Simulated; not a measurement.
Input

```yaml
crystal:
  lattice:
    - [-1.7639473502, 1.7639107997, 1.2056465999]
    - [1.7639107997, -1.7639473502, 1.2056465999]
    - [2.8604273045, 2.8604273045, -1.2057135422]
  atoms:
    - { symbol: Cr, position: [0.9999954276, 4.5724e-06, 0.0] }
    - { symbol: Cr, position: [0.7500045724, 0.2499954276, 0.5] }
hamiltonian:
  xc: blyp
  pseudopotentials:
    kind: paw
    paw:
      Cr: "pseudopotentials/Cr.paw"
basis:
  ecutwfc: 420
  fft_grid_basis: typed
kpoints:
  mp_grid: { grid: [17, 17, 9], shift: [0, 0, 0] }
magnetization:
  spin_polarized: false
scf:
  occupations: { method: fermi_dirac, width: 0.1 }
  lower_state_search: "off"
output:
  stress: true
```

and its output:

```
Warning: 4 symmetry operations that the atoms keep within the bar at which the run's group was sought (crystal.symmetry.tolerance 1.0e-5, or twice it) were not taken beside the 4 unitary ones that the detection took (of a slab, those that keep its plane). If the more symmetric cell is meant, write the vectors of crystal.lattice to more decimals, or, with the positions in fractional coordinates, give it by lengths and angles (which lays the cell in the standard orientation, to which the deck's other Cartesian keys then refer), with the lengths that are meant to be equal typed equal, the angles likewise, and each angle that the symmetry fixes typed at its exact value (of a frozen-density pass: in the run whose state it reads). The detection then takes those 4 too, where the atoms keep them as a group. The lattice (crystal.lattice as typed, or as saved on a frozen-density pass laid at its state's geometry) misses each of them by more than the tolerance, the farthest off changing a squared length by the fraction 7.6e-5. The run does not impose them: its cell is that one, or, where this deck is also told that its lattice was moved onto its group, that cell laid onto the operations that were taken. If the cell is strained on purpose, what lies past the tolerance is rightly left out.
Engine: dft, aarch64-unknown-linux-gnu
Pseudopotentials: kind: paw
Pseudopotential: Cr, paw, valence charge 14, recommended cutoff 420 eV (normal) 
Functional definition: BLYP
  parameter beta = 0.0042
  parameter a = 0.04918
  parameter b = 0.132
  parameter c = 0.2533
  parameter d = 0.349
  exchange = b88_x(beta = beta)
  correlation = lyp_c(a = a, b = b, c = c, d = d)
Crystal: 2 atoms, lattice volume = 24.333 Å³
Basis set: ecut = 420 eV, 457 PW (Γ), exchange–correlation on 40×40×60 points (8 copies of the dense FFT grid, shifted against one another)
Bands: 18, of which v1, the nominal top of the filled ones, is band 14 counted from 1 (13 counted from 0)
Symmetry: 4 space group operations
Space group: C2/c (ITA 15), of the structure as read, at distance tolerance 2.9e-5 Å
k-points: 693 of 2601
Non-local potential: Cr, projectors of the file, l = 0: 3, l = 1: 2, l = 2: 3, l = 3: 1
PAW form: soft (Blöchl's): semilocal exchange-correlation on the pseudo side does not see the compensation charge
PAW frozen core: Cr, regenerated for the run's functional, and the local potential with it (the file was generated under x = pbe(κ = 0.804, μ = 0.2195149727645171), c = pbe(β = 0.06672455060314922))
PAW one-centre angular grid: Cr, 590 points (default); XC on 64 Gauss nodes
Initial density: superposition of atomic densities (neutral atoms: chi_scale 0, normalization atom), corrected by the library's trained network
Initial wavefunctions: pseudopotential atomic-orbital guess
Functional: x = b88, c = lyp
SCF iter   1: F=—  HF=-6768.885846 eV  |F-HF|=—  |Δ(HF+E_count)|=         —  Δρ=2.87e-2  dr2=1.63e-1  ethr=1.77e-3  ⟨swp⟩=4.1  Hψ=97829  notcnv=0
automatic band count: the SCF goes on with 22 bands, as 18 were too few: the levels above may hold too much charge
SCF iter   2: F=—  HF=-6768.855919 eV  |F-HF|=—  |Δ(HF+E_count)|=   2.99e-2  Δρ=1.40e-2  dr2=4.19e-2  ethr=5.83e-4  ⟨swp⟩=2.0  Hψ=25310  notcnv=0
SCF iter   3: F=—  HF=-6768.846786 eV  |F-HF|=—  |Δ(HF+E_count)|=   9.13e-3  Δρ=1.43e-3  dr2=4.57e-4  ethr=1.50e-4  ⟨swp⟩=2.0  Hψ=21620  notcnv=0
SCF iter   4: F=—  HF=-6768.846740 eV  |F-HF|=—  |Δ(HF+E_count)|=   4.57e-5  Δρ=1.51e-4  dr2=2.18e-6  ethr=1.63e-6  ⟨swp⟩=2.1  Hψ=19364  notcnv=0
SCF iter   5: F=—  HF=-6768.846736 eV  |F-HF|=—  |Δ(HF+E_count)|=   4.18e-6  Δρ=5.18e-5  dr2=3.27e-7  ethr=7.80e-9  ⟨swp⟩=2.1  Hψ=20403  notcnv=0
SCF iter   6: F=-6768.846736 eV  HF=-6768.846736 eV  |F-HF|=2.50e-9  |Δ(HF+E_count)|=   1.72e-7  Δρ=4.73e-6  dr2=2.76e-9  ethr=3.57e-10  ⟨swp⟩=4.0  Hψ=41274  notcnv=0
SCF 1 converged in 6 iterations: F = -6768.846736 eV  dr2 = 2.76e-9
SCF converged after 6 iterations
Free energy (F): -6768.846736 eV
Harris-Foulkes:  -6768.846736 eV  (|F-HF|=2.50e-9)
Internal energy: -6768.784610 eV  (E = F + TS)
E sigma→0 (E₀):  -6768.815673 eV
Entropy (-TS):   -0.062127 eV (-31.063 meV/atom)
Fermi energy:    18.632734 eV
--- Per-component energies (eV) ---
  E_band       = -303.019435
  E_kinetic    = 687.136010
  E_local      = -2469.219823  (includes V_loc(G=0)·N_el)
  E_nonlocal   = 158.343513
  E_hartree    = 1075.498319
  E_xc         = -275.838732
  E_vxc        = -351.000194  (∫ρ·V_xc dr)
  E_paw        = -2408.988923  (= ΣΔE_a)
  E_vpaw       = -479.273679  (= ΣTr[D̂ρ^β])
  E_aug_tail   = 0.000796  (compensation charges beyond the density's cutoff)
  E_ewald      = -3535.745350
  E_core_change = 0.029581  (= ΣΔE_core)
  E_smearing   = -0.062127  (= −TS)
  E_closure    = -0.000000  (closes the sum)
  Σ components = -6768.846736   (vs F -6768.846736, Δ=0.00e0)
--- Stress (GPa, compression-positive) ---
       -0.021719       0.076810       0.002714
        0.076810      -0.021719       0.002714
        0.002714       0.002714       0.117591
  P = ⅓ Tr σ = 0.0247 GPa (0.247 kbar)
```

The BLYP equation of state behind this (2 atoms in its input) needed 10 s (wall time) on 2 threads of Arm Neoverse V1. The host was shared, so the time is rough. The program was a development build.
